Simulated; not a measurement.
The system is NbW.

```
Nb W
1.0
     0.00000    2.67934    2.67934
     2.67934    0.00000    2.67934
     2.67934    2.67934    0.00000
Nb W
1 1
Direct
  0.00000 0.00000 0.00000
  0.50000 0.50000 0.50000
```

The cell was built by a generator and needn't be a form met in nature.

```yaml
Program: an electronic-structure code
Task: relaxation of cell and atoms
Functional: PBEsol0
Potentials_or_basis: built-in PAW
Cutoff: "420 eV (not typed: the program's choice for these potentials)"
k_mesh: 5 × 5 × 5
Occupations: fermi-dirac, width 0.05 eV
Spin: no spin polarisation
```

At the start: volume 19.23 Å³/atom.

**Question.** How do energy, volume and symmetry change on relaxing?

**Answer.** It ends after 5 steps and the volume is 18.27 Å³/atom (-5.0 %); space group Fm-3m (No. 225, to 0.05 Å).

The path:
| step | energy change (eV) | largest force (eV/Å) | volume (Å³) |
| --- | --- | --- | --- |
| 1 | 0.0000 | 0.0000 | 38.47 |
| 2 | -0.0575 | 0.0000 | 36.79 |
| 3 | -0.0587 | 0.0000 | 36.51 |
| 4 | -0.0587 | 0.0000 | 36.53 |
| 5 | -0.0581 | 0.0000 | 36.53 |

Final structure:
```
Nb W
1.0
     0.00000    2.63363    2.63363
     2.63363    0.00000    2.63363
     2.63363    2.63363    0.00000
Nb W
1 1
Direct
  0.00000 0.00000 0.00000
  0.50000 0.50000 0.50000
```

Caveat: the k mesh is coarse (spacing up to 0.41 Å⁻¹), so the values aren't converged, least of all with exact exchange; the plane-wave basis is chosen anew once the cell has moved, so the energies of steps on either side of that aren't comparable; the PAW data sets come from PBE, with cores solved anew for the run's functional, which leaves a small shift of forces and pressure.

Cost: the PBEsol0 cell relaxation behind this (2 atoms in its input) took 53 s (wall time) on 2 threads of Arm Neoverse V2, with a peak memory of 0.88 GiB. Launch command: `dft run input.yaml --threads 2 --pin off --max-ram 5632MiB --backend cpu --events-out ev --progress --plain --runs-dir out`. The host was shared with other jobs. The program was a development build.
